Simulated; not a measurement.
Input and command of a plane-wave DFT calculation:

```yaml
crystal:
  lattice:
    - [2.5010629177, -1.5822287809, 0.0]
    - [2.5010629177, 1.5822287809, 0.0]
    - [-1.4190745775, 0.0, 2.5309942926]
  atoms:
    - { symbol: Nb, position: [0.0, 0.0, 0.0] }
    - { symbol: H, position: [0.5, 0.5, 0.5] }
basis:
  ecutwfc: 500
kpoints:
  mp_grid: { grid: [22, 22, 22] }
hamiltonian:
  xc: r2scan
scf:
  occupations: { method: gaussian, width: 0.1 }
output:
  forces: true
  stress: true
  eigenvalues: true
relax:
  adjacent_minimum: "off"
  f_tol: 0.01
  max_steps: 80
  cell: { stress_tol: 0.05 }
```

```bash
dft run input.yaml --threads 1 --pin off --max-ram 2560MiB --backend cpu --events-out ev --progress --plain --runs-dir out
```

Processor: Arm Neoverse V2, 1 thread, on a host shared with other jobs.

Problem. Estimate time, memory and problem size.

Solution. About 6 min on 1 thread of Arm Neoverse V2, with other jobs on the host, peak memory 1.2 GiB. It solves 11 bands at 2796 k points (the mesh reduced by the symmetry that the task leaves, which can be less than the crystal's) with about 501 plane waves (on the last cell), in 27 SCF iterations over 6 ionic steps.
